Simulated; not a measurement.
All numbers below come from an electronic-structure code, DFT PBE, scalar-relativistic, plane waves, PAW. Settings: cutoff 420 eV, Γ-centred meshes spaced at most about 0.3 Å⁻¹, and about 0.25 Å⁻¹ or finer for metals (2π included), Gaussian smearing. No spin polarisation.

Each guess is relaxed in cell and atoms at zero pressure, on a coarse mesh first where it starts far from rest and then on a converged one. The steps can't lower the symmetry of the start, but it can rise. Energies are static (0 K, no zero-point motion).

Two unrelaxed guesses for Ta₂AlN₃:

A.

```yaml
crystal:
  lattice:
    - [5.48346, 0.00000, 0.00000]
    - [-2.74173, 4.74882, 0.00000]
    - [0.00000, 0.00000, 3.07184]
  atoms:
    - { symbol: Ta, position: [0.33333, 0.66667, 0.50000] }
    - { symbol: Ta, position: [0.66667, 0.33333, 0.50000] }
    - { symbol: Al, position: [0.00000, 0.00000, 0.00000] }
    - { symbol: N, position: [0.50000, 0.00000, 0.00000] }
    - { symbol: N, position: [0.50000, 0.50000, 0.00000] }
    - { symbol: N, position: [0.00000, 0.50000, 0.00000] }
```

B.

```yaml
crystal:
  lattice:
    - [3.15210, 0.00000, 0.00000]
    - [-1.57605, 2.72980, 0.00000]
    - [0.00000, 0.00000, 9.29623]
  atoms:
    - { symbol: Ta, position: [0.00000, 0.00000, 0.16667] }
    - { symbol: Ta, position: [0.00000, 0.00000, 0.83333] }
    - { symbol: Al, position: [0.00000, 0.00000, 0.50000] }
    - { symbol: N, position: [0.66667, 0.33333, 0.00000] }
    - { symbol: N, position: [0.66667, 0.33333, 0.33333] }
    - { symbol: N, position: [0.66667, 0.33333, 0.66667] }
```

Question: Where do they end, and which end is lower?

Answer: B ends lower, by 298 meV/atom. A: P6/mmm at 13.3 Å³/atom → P6/mmm at 12.2 Å³/atom; B: P-6m2 at 13.3 Å³/atom → P-6m2 at 10.4 Å³/atom. Counting N atoms around Al and Ta (those within 1.25 times the shortest such distance or 1.15 times the sum of covalent radii; the shortest distance is added where it is long for a bond), the end of A has Ta 6, Al 6 from 2.7 Å and the end of B has Ta 6, Al 6. End of A. Conventional cell: a = 5.460 Å, c = 2.839 Å. Ta has 6 N at 2.12 Å and 2 Ta at 2.84 Å; around Al lie 6 N at 2.73 Å and 2 Al at 2.84 Å; N has 4 Ta at 2.12 Å, 2 Al at 2.73 Å and 6 N at 2.73–2.84 Å. End of B. Conventional cell: a = 2.928 Å, c = 8.366 Å. Ta has 6 N at 2.23 Å, 1 Al at 2.73 Å and 7 Ta at 2.90–2.93 Å; Al is surrounded by 6 N at 2.12 Å and 2 Ta at 2.73 Å; N on a site of symmetry -6m2 has 6 Ta at 2.23 Å; 1 more site not described.

Ends held by symmetry can be saddle points. These runs have no spin–orbit coupling, which can matter for Ta.
